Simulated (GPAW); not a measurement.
Runs of GPAW 26.7.0 on Ga. It takes space group Pm-3m (No. 221, cubic). Conventional cell: a = 2.716 Å, b = 2.716 Å, c = 2.716 Å, α = 90.00°, β = 90.00°, γ = 90.00°. Ga (site symmetry m-3m) is surrounded by 6 Ga at 2.72 Å. The cell was built by a generator and needn't be a form met in nature.

```csv
level,gap on the mesh (eV),pressure (GPa),relaxed volume (Å³/atom)
RPBE+D4,none,0.0,18.43
RPBE,none,-0.1,21.20
RPBE+D3,none,0.0,(a)
RPBE+D3(BJ)+ATM,none,-0.1,16.08
RPBE+D3(BJ),none,-0.1,(b)
```

Alike in all rows: task relaxation of cell and atoms; potentials or basis the program's PAW data sets (release 1.2.1) made for this functional, pw; no spin polarisation; cell relaxed; k mesh 10 × 10 × 10; cutoff (eV) 600; smearing fermi-dirac 0.05 eV.

Q: Estimate the missing entries.

A: (a) 20.34; (b) 16.01.

Caveats: the real-space grid changes only in steps as the cell moves; pairwise dispersion overbinds metals, which lowers pressure and volume (some runs); the volume moved by over 15 % at a fixed basis, so the end points are rough (some runs).

A k mesh can miss the band edges, and the runs leave out spin-orbit coupling on Ga.

A gap of «none» marks a metal or a gap under the smearing width.

Run times: 5 timed runs behind this needed 7.2 to 13 s of wall time each (median 12 s), on one thread of Intel Xeon 6975P-C (Granite Rapids). Of these: RPBE+D3 cell relaxation, 7.2 s; RPBE+D4 cell relaxation, 13 s. The times give a sense of scale, and aren't a controlled comparison. The hosts were shared with other jobs, which can slow a run.
